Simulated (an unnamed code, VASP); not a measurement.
One calculation of CdTe, two programs

INCAR

```
PREC = Accurate
ENCUT = 520
EDIFF = 1E-6
ISMEAR = 0
SIGMA = 0.1
LREAL = False
LASPH = True
NELM = 80
ALGO = Normal
ISIF = 2
LWAVE = False
LCHARG = False
LDIPOL = True
IDIPOL = 3
DIPOL = 0.5 0.5 0.500
GGA = PE
IVDW = 12
NBANDS = 16
```

The input KPOINTS:

```
Automatic mesh
0
Gamma
  6 6 1
```

File POSCAR:

```
CdTe
1.0
    4.7856986951      0.0000000000      0.0000000000
   -2.3928493475      4.1445366448      0.0000000000
    0.0000000000      0.0000000000     28.0000000000
Cd Te
1 1
Direct
    0.3333333333      0.6666666667      0.5100714286
    0.6666666667      0.3333333333      0.4899285714
```

Input for the unnamed code:

```yaml
crystal:
  lattice:
    - [4.7856986951, 0.0, 0.0]
    - [-2.3928493475, 4.1445366448, 0.0]
    - [0.0, 0.0, 28.0]
  atoms:
    - { symbol: Cd, position: [0.3333333333, 0.6666666667, 0.5100714286] }
    - { symbol: Te, position: [0.6666666667, 0.3333333333, 0.4899285714] }
  periodic: [true, true, false]
basis:
  ecutwfc: 420
kpoints:
  mp_grid: { grid: [6, 6, 1] }
hamiltonian:
  xc: pbe
  dispersion: d3bj
scf:
  occupations: { method: gaussian, width: 0.1 }
output:
  forces: true
  stress: true
  eigenvalues: true
```

The cell was built by a generator and needn't be a form met in nature.

Alike in both runs: task single point; functional PBE; dispersion D3(BJ); k mesh 6 × 6 × 1; occupations gaussian, width 0.1 eV; no spin polarisation.

|  | VASP | unnamed code |
| --- | --- | --- |
| version | VASP 6.6.1 | unnamed code |
| potentials or method | VASP PAW PBE potentials, release 64 (Cd, Te) | scalar-relativistic, plane waves, PAW |
| plane-wave cutoff (eV) | 520 | 420 |
| valence electrons in the cell | 18 | 36 |

The unnamed code gave:

```
gap on the k mesh at the Fermi level (eV) : 1.15
least direct gap on the mesh (eV)         : 1.15
rms of the force components (eV/Å)        : 0.085
```

Problem. What did VASP give for the same quantities?

Solution. gap on the k mesh at the Fermi level (eV): 1.13; least direct gap on the mesh (eV): 1.13; rms of the force components (eV/Å): 0.082.

Atom by atom the forces differ by 0.003 eV/Å (rms over components). The two sets of potentials don't hold the same shells in valence.

Caveats: spin-orbit coupling is left out, which moves the levels of the heavy elements. A hybrid or GW would open this gap; PBE tends to underestimate it.

Run times:

|  | unnamed code | VASP |
| --- | --- | --- |
| wall time | 17 s | not given |
| run on | 1 thread | 1 core |
| processor | AMD EPYC 7571 | AMD EPYC 7R13 (Zen 3) |
| launch command | `dft run input.yaml --threads 1 --pin off --max-ram 2560MiB --backend cpu --events-out ev --progress --plain --runs-dir out` | `mpirun -np 1 vasp_std > vasp.out` |

Each run was timed once on a host shared with other jobs, which can slow it. A run may also have computed things that aren't shown. The unnamed code was a development build. These times show the scale of the cost.
